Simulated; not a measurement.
All numbers below come from DFT PBE, scalar-relativistic, plane waves, PAW. Settings: cutoff 420 eV, Γ-centred meshes spaced at most about 0.3 Å⁻¹, and about 0.25 Å⁻¹ or finer for metals (2π included), Gaussian smearing. No spin polarisation.

Temperature and zero-point effects are left out.

Compare these two cells of Y3Zr2F, each relaxed at this level.

1.

```xyz
6
Lattice="3.4241 1.9769 3.6580 -3.4241 1.9769 3.6580 0.0000 -3.9538 3.6580" Properties=species:S:1:pos:R:3 pbc="T T T"
Y    -1.7121    0.9885    1.8290
Y     1.7121    0.9885    1.8290
Y     0.0000   -1.9769    1.8290
Zr    0.0000    0.0000    6.7266
Zr    0.0000    0.0000    4.2473
F     0.0000    0.0000    0.0000
```

2.

```xyz
6
Lattice="-2.9045 2.9045 5.5539 2.9045 -2.9045 5.5539 2.9045 2.9045 -5.5539" Properties=species:S:1:pos:R:3 pbc="T T T"
Y     0.0000    0.0000    7.6332
Y     0.0000    0.0000    3.4745
Y     0.0000    0.0000    0.0000
Zr    0.0000    2.9045    2.7769
Zr    2.9045    0.0000    2.7769
F     0.0000    0.0000    5.5539
```

**Question.** Which is lower in energy, and by how much?

**Answer.** Cell 1 is lower, by 0.52 eV/atom. Cell 1 has space group R-3m (No. 166), 24.8 Å³/atom and no gap on its mesh; cell 2 has space group I4/mmm (No. 139), 31.2 Å³/atom and no gap. Counting Y or Zr atoms around F (for each partner element, those within 1.25 times its shortest distance or 1.15 times the sum of covalent radii, where it is the nearest in units of that sum or under 1.3), cell 1 has F 6 and cell 2 has F 2. The denser one is the lower, and pressure would at first widen the difference. In cell 1, Y is surrounded by 2 F at 2.69 Å, 2 Zr at 3.12 Å, 4 Y at 3.42 Å, 4 Zr at 3.64 Å and 4 Y at 4.16 Å; Zr has 1 Zr at 2.48 Å, 3 Y at 3.12 Å and 6 Y at 3.64 Å; F is surrounded by 6 Y at 2.69 Å. In cell 2, Y on a site of symmetry 4mm is surrounded by 1 F at 2.08 Å, 4 Zr at 2.99 Å, 1 Y at 3.47 Å and 5 Y at 4.16–4.34 Å; around Zr lie 4 Y at 2.99 Å; F has 2 Y at 2.08 Å; 1 more site not described. Both come from invented guesses.

Cells relaxed within their symmetry can be saddle points.
